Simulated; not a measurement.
HoPd: a bulk modulus from differences

The cell was reached from a generator's guess, though it ends in a space group that the part of the Crystallography Open Database at hand lists for this formula.

All numbers below come from DFT PBE, scalar-relativistic, plane waves, PAW, and for the lanthanide a 4f-in-core norm-conserving potential. Settings of the last relaxation (2-atom cell): 690 eV, 14×14×12 k points, Gaussian smearing of 0.10 eV, no spin polarisation.

```
Ho Pd
1.0
     3.48820    0.00000    0.00000
     0.00000    3.48820    0.00000
     0.00000    0.00000    3.48820
Ho Pd
1 1
Cartesian
  1.7441 1.7441 1.7441
  0.0000 0.0000 0.0000
```

The cell was set to several volumes, with shape and atoms relaxed at each where symmetry leaves them free. Pressure is positive in compression, and energies count from the lowest row. No row has a gap on its mesh.

```tsv
row	V (Å³/atom)	P (GPa)	ΔE (meV/atom)
1	18.675	16.12	114.6
2	19.311	11.10	60.8
3	19.948	?	?
4	20.585	3.13	6.0
5	21.221	0.00	0.0
6	21.858	-2.66	5.5
7	22.495	-4.91	20.8
8	23.344	-7.39	53.9
```

**Question.** Find B = −V·ΔP/ΔV from rows 4 and 6 and from rows 1 and 2, and from the two its slope B′ and its value B0 at zero pressure.

**Answer.** Rows 4 and 6 give −(20.585 + 21.858)/2 × (-2.66 − (3.13))/(21.858 − 20.585) = 96.5 GPa at a mean pressure of 0.23 GPa. Rows 1 and 2 give −(18.675 + 19.311)/2 × (11.10 − (16.12))/(19.311 − 18.675) = 149.9 GPa at a mean pressure of 13.61 GPa. So B′ = (149.9 − 96.5)/(13.61 − (0.23)) = 3.99 and B0 = 96.5 − 3.99 × (0.23) = 95.6 GPa. A third-order Birch–Murnaghan fit to all the energies gives B0 = 96.1 GPa and B′ = 4.3.

**Question.** Estimate the pressure and energy of row 3.

**Answer.** From row 5, V0 = 21.221 × (1 + (0.00)/95.6) = 21.221 Å³/atom. Murnaghan's form P = (B0/B′)·[(V0/V)^B′ − 1] gives (95.6/3.99) × [(21.221/19.948)^3.99 − 1] = 6.71 GPa; the computed pressure is 6.80 GPa, so the estimate is off by -0.09 GPa. The work of compression from row 4, with the mean of the two pressures, gives ΔE = 6.0 + (6.71 + 3.13)/2 × (20.585 − 19.948)/160.2 × 1000 = 25.6 meV/atom (1 eV/Å³ = 160.2 GPa); the computed value is 25.5 meV/atom.

The end has P4/mmm (No. 123) at a tolerance of 0.01 Å; the cell shown is made exact in the group found at 0.05 Å. Trial moments died out on the coarse mesh, so the last step has no spin; another magnetic start might hold. All volumes keep the k mesh of the relaxed cell. Symmetry constrained the relaxation, so the result can be a saddle point.

The lanthanide is trivalent by construction, without f bands, f moments or other valences.

Wall times with 2 atoms in the input, where recorded: PBE single point, 9 s; PBE fixed-volume relaxation (7 runs), 36 to 56 s each; PBE cell relaxation (2 runs), 15 s to 1.8 min each. They ran on one thread of Arm Neoverse V2. Launch command: `dft run input.yaml --threads 1 --pin off --max-ram 2816MiB --backend cpu --events-out ev --progress --plain --runs-dir out`. The times give a sense of scale, and aren't a controlled comparison. The hosts were shared, so the times are rough. The program was a development build.
